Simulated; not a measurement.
# CuF2: the cost of one run

Method: reference: DFT r2SCAN, plane waves, PAW, scalar-relativistic, collinear spin.

1 further run of the same task is left out (it didn't finish).

## Step 1: The system as given

The structure is tetragonal, space group P4_2/mnm (No. 136). The conventional cell has a = 4.725 Å, b = 4.725 Å, c = 3.106 Å, α = 90.00°, β = 90.00°, γ = 90.00°. Cu (site symmetry mmm) is surrounded by 6 F at 2.03 Å. F (site symmetry m2m) has 3 Cu at 2.03 Å as nearest neighbours.

Coordinates:

```xyz
6
Lattice="4.7250 0.0000 0.0000 0.0000 4.7250 0.0000 0.0000 0.0000 3.1060" Properties=species:S:1:pos:R:3 pbc="T T T"
Cu    0.0000    0.0000    0.0000
Cu    2.3625    2.3625    1.5530
F     1.4364    1.4364    0.0000
F     3.2886    3.2886    0.0000
F     3.7989    0.9261    1.5530
F     0.9261    3.7989    1.5530
```

## Step 2: The reference run

The input, input.yaml:

```yaml
crystal:
  lattice:
    - [4.72502976, 0.0, 0.0]
    - [0.0, 4.72502976, 0.0]
    - [0.0, 0.0, 3.10600623]
  atoms:
    - { symbol: Cu, position: [0.0, 0.0, 0.0], spin: 0.8 }
    - { symbol: Cu, position: [0.5, 0.5, 0.5], spin: 0.8 }
    - { symbol: F, position: [0.304, 0.304, 0.0] }
    - { symbol: F, position: [0.696, 0.696, 0.0] }
    - { symbol: F, position: [0.804, 0.196, 0.5] }
    - { symbol: F, position: [0.196, 0.804, 0.5] }
kpoints:
  mp_grid: { grid: [4, 4, 6], shift: [0, 0, 0] }
magnetization:
  spin_polarized: true
scf:
  occupations: { method: fermi_dirac }
hamiltonian:
  pseudopotentials: { kind: paw }
  xc: r2scan
basis:
  ecutwfc: 500
output:
  forces: true
  stress: true
  eigenvalues: true
```

On the command line:

```console
> dft run input.yaml --threads 1 --pin off --max-ram 2560MiB --backend cpu --events-out ev --progress --plain --runs-dir out
```

**Question.** How long does this run take on 1 thread of an Arm CPU, shared host, and how much memory does it need?

About 31 s, with a peak of 0.6 GiB.
